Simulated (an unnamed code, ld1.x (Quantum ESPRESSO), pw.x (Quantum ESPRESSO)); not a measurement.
# C (Z = 6): does the RRKJ potential hold in the solid?

C (Z = 6), norm-conserving RRKJ (Kleinman–Bylander form), made with ld1.x (Quantum ESPRESSO) 7.5 (PBEsol, scalar-relativistic). Core [He], reference 2s2 2p2. Waves: 2s (bound): rc 0.95 bohr; 2p (bound): rc 1.90 bohr. Local part: all-electron potential smoothed inside 0.75 bohr (lloc = -1). Core correction: Bessel-smoothed model core inside 0.60 bohr.

Atomic tests: cutoffs needed: 40 Ry and 55 Ry (the cutoffs (Ry, on a coarse ladder) from which the occupation-weighted sum of valence levels, in a spherical-Bessel basis at the reference potential, stays within 10 and 1 mRy of its value at 400 Ry); ghost test: no extra level below or beside the all-electron valence levels (s, p, d, f tested) (spherical-Bessel basis up to 400 Ry, 20 bohr box); largest excitation error: +544 meV (all-electron minus pseudo) for 2s1 2p0, out of 7 test configurations.

Crystal test: fcc C in pw.x 7.5, no spin, 18³ k-points, Fermi–Dirac smearing 0.01 Ry, cutoffs 70/280 Ry. The reference is all-electron LAPW (unnamed code) with the same functional, mesh and smearing; V0 and B0 come from Birch–Murnaghan fits to the pressures at five volumes. Errors are pseudo minus all-electron; Δ is the rms difference of the E(V) curves that follow from these fits, minima aligned, over ±6 % about the mean V0. Mesh and smearing are coarse, so the numbers serve the comparison and aren't converged zero-temperature values; the lattice is a test structure that the element need not adopt.

```json
{"V (Å³/atom)": "6.796", "P all-electron (GPa)": "5.38", "P pseudo (GPa)": "6.37"}
{"V (Å³/atom)": "6.975", "P all-electron (GPa)": "0.61", "P pseudo (GPa)": "1.59"}
{"V (Å³/atom)": "7.154", "P all-electron (GPa)": "-3.62", "P pseudo (GPa)": "-2.65"}
{"V (Å³/atom)": "7.333", "P all-electron (GPa)": "-7.38", "P pseudo (GPa)": "-6.43"}
{"V (Å³/atom)": "7.512", "P all-electron (GPa)": "-10.73", "P pseudo (GPa)": "-9.77"}
```

All-electron: a0 = 3.037 Å (V0 = 7.00 Å³/atom), B0 = 172.8 GPa.

Pseudopotential: mean pressure error (GPa): +0.97; a0 (Å): 3.042; a0 error (%): +0.19; B0 error (%): -1.8; Δ (meV/atom): 1.5.

Problem. At the middle volume, how do free energy and pressure move when the wave cutoff is lowered (ecutrho kept at four times it)?

Solution.

| cutoff (Ry) | shift of F (meV/atom) | shift of P (GPa) |
| --- | --- | --- |
| 32 | +61.1 | +5.77 |
| 42 | +43.9 | -1.12 |
| 56 | +6.2 | -1.35 |

The run at the middle volume (195 k-points, 5 iterations) took about 6.5 s on one core of a shared host (Neoverse-V2, 96 threads, 742 GiB, load 46).
